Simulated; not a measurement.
Method: DFT PBE, scalar-relativistic, plane waves, PAW. Settings: cutoff 420 eV, Γ-centred meshes spaced at most about 0.3 Å⁻¹, and about 0.25 Å⁻¹ or finer for metals (2π included), Gaussian smearing. No spin polarisation.

Temperature and zero-point effects are left out.

Question: Order these relaxed structures of Zn2S by energy, lowest first, with the energy over the lowest of them.
A.

```
Zn S
1.0
     7.07300    0.00000    0.00000
    -3.53650    6.12540    0.00000
     0.00000    0.00000    3.67003
Zn S
6 3
Direct
  0.27724 0.00000 0.00000
  0.72276 0.72276 0.00000
  0.00000 0.27724 0.00000
  0.58586 0.00000 0.50000
  0.41414 0.41414 0.50000
  0.00000 0.58586 0.50000
  0.33333 0.66667 0.00000
  0.66667 0.33333 0.00000
  0.00000 0.00000 0.50000
```

B.

```
Zn S
1.0
     3.55798    0.00000    0.00000
     0.00000    3.55798    0.00000
     0.00000    0.00000    8.68701
Zn S
4 2
Direct
  0.00000 0.00000 0.00000
  0.50000 0.50000 0.00000
  0.50000 0.00000 0.37652
  0.00000 0.50000 0.62348
  0.50000 0.00000 0.66310
  0.00000 0.50000 0.33690
```

Answer: B (0 meV/atom), A (296 meV/atom). Forms: B P4/nmm; A P-62m. Counting S atoms around Zn (those within 1.25 times the shortest such distance or 1.15 times the sum of covalent radii, 1.27 where that leaves under three; the shortest distance is added where it exceeds 1.18 times the sum of covalent radii; a slash parts the counts of unlike sites): B has Zn 4 from 3.4 Å/5; A has Zn 4/5 from 2.8 Å. Both come from invented guesses. The lowest form computed isn't among them: it has space group C2 (No. 5), 19.8 Å³/atom and lies 236 meV/atom below the best shown.

Weakly bound directions are ill-defined at this level, which has no dispersion term (P4/nmm), and this can change margins and order among such cells. Cells relaxed within their symmetry can be saddle points. Some types were kept out of the candidates beforehand, so the set may lack a known form.
